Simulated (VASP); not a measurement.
# CdSe: transport in the constant relaxation-time approximation, by functional and spin-orbit coupling

CdSe, P6_3mc (no. 186), 4 atoms in the cell.

| Functional | Spin-orbit coupling | Variation | Dense mesh (KPOINTS_ELPH) | Electron mobility at 300 K (cm^2/(V s)) | Hole mobility at 300 K (cm^2/(V s)) | Electrons less holes for that mobility (10^18 cm^-3) | Holes less electrons for that mobility (10^18 cm^-3) | Seebeck coefficient under electron doping at 300 K (uV/K) |
|---|---|---|---|---|---|---|---|---|
| PBE | no | as recommended | 31 × 31 × 17 | 177 | 16 | 10.00 | 10.00 | -49 |
| PBEsol | no | as recommended | 31 × 31 × 17 | 188 | 16 | 10.00 | 10.00 | -45 |
| LDA | no | as recommended | 31 × 31 × 17 | 198 | 16 | 10.00 | 10.00 | -42 |
| r2SCAN | no | as recommended | 31 × 31 × 17 | 150 | 17 | 10.00 | 10.00 | -63 |
| PBE | no | no spin-orbit coupling, the same coarser mesh | 29 × 29 × 15 | 183 | 16 | 10.00 | 10.00 | -50 |
| PBE | no | range of temperatures, another relaxation time | 31 × 31 × 17 | 1771 | 160 | 10.00 | 10.00 | -49 |
| PBE | no | linear energy grid | 31 × 31 × 17 | 177 | 16 | 10.00 | 10.00 | -49 |
| PBE | no | band velocities written | 7 × 7 × 4 | 48 | 22 | 10.00 | 10.00 | -57 |
| PBE | no | carriers typed another way | 31 × 31 × 17 | 184 | 16 | 8.90 | 8.90 | -52 |
| PBE | yes | spin-orbit coupling on, coarser mesh | 29 × 29 × 15 | 184 | 17 | 10.00 | 10.00 | -49 |

Limits: Conductivity, mobility and heat conductivity scale with the typed relaxation time, here the same at all temperatures, so the change of scattering with temperature is missing; rows 1, 2, 3, 4, 5, 6, 7, 8, 9: runs without spin-orbit coupling miss its shifts and splittings of the bands, which are large with heavy elements; convergence in the dense mesh isn't shown: a finer one can change the values by tens of percent, and electrons in a sharp valley severalfold.

## Input of the first row

INCAR:
```
SYSTEM = CdSe
PREC = Accurate
ENCUT = 360
EDIFF = 1E-8
LREAL = .FALSE.
LASPH = .TRUE.
LWAVE = .FALSE.
LCHARG = .FALSE.
ALGO = Normal
NELM = 100
ISMEAR = 0
SIGMA = 0.01
EFERMI = MIDGAP
GGA = PE
ELPH_MODE = TRANSPORT
ELPH_SCATTERING_APPROX = CRTA
TRANSPORT_RELAXATION_TIME = 1E-14
ELPH_ISMEAR = -24
ELPH_SELFEN_TEMPS = 300 500 700 900
ELPH_SELFEN_CARRIER_DEN = -1e21 -1e20 -1e19 1e19 1e20 1e21
TRANSPORT_NEDOS = 2001
ELPH_FERMI_NEDOS = 2001
KPAR = 4
```

KPOINTS:
```
k-points
0
Gamma
  5 5 3
```

KPOINTS_ELPH:
```
Automatic mesh
0
Gamma
  31 31 17
  0 0 0
```

POSCAR:
```
CdSe
1.0
    4.3000000000      0.0000000000      0.0000000000
   -2.1500000000      3.7239092363      0.0000000000
    0.0000000000      0.0000000000      7.0200000000
Cd Se
2 2
Direct
    0.6666666667      0.3333333333      0.5000000000
    0.3333333333      0.6666666667      0.0000000000
    0.6666666667      0.3333333333      0.8850000000
    0.3333333333      0.6666666667      0.3850000000
```

Commands:
```
cat potpaw_PBE.64/Cd/POTCAR potpaw_PBE.64/Se/POTCAR > POTCAR
mpirun -np 4 vasp_std > vasp.out
```

Changes of the last row against the first:
```
+ LSORBIT = True
+ GGA_COMPAT = False
+ MAGMOM = 12*0
- mpirun -np 4 vasp_std > vasp.out
+ mpirun -np 4 vasp_ncl > vasp.out
(KPOINTS_ELPH)
-  31 31 17
+  29 29 15
```

VASP 6.6.1 took 210 s on 4 cores (Intel Xeon Platinum 8488C (Sapphire Rapids)), a shared host.
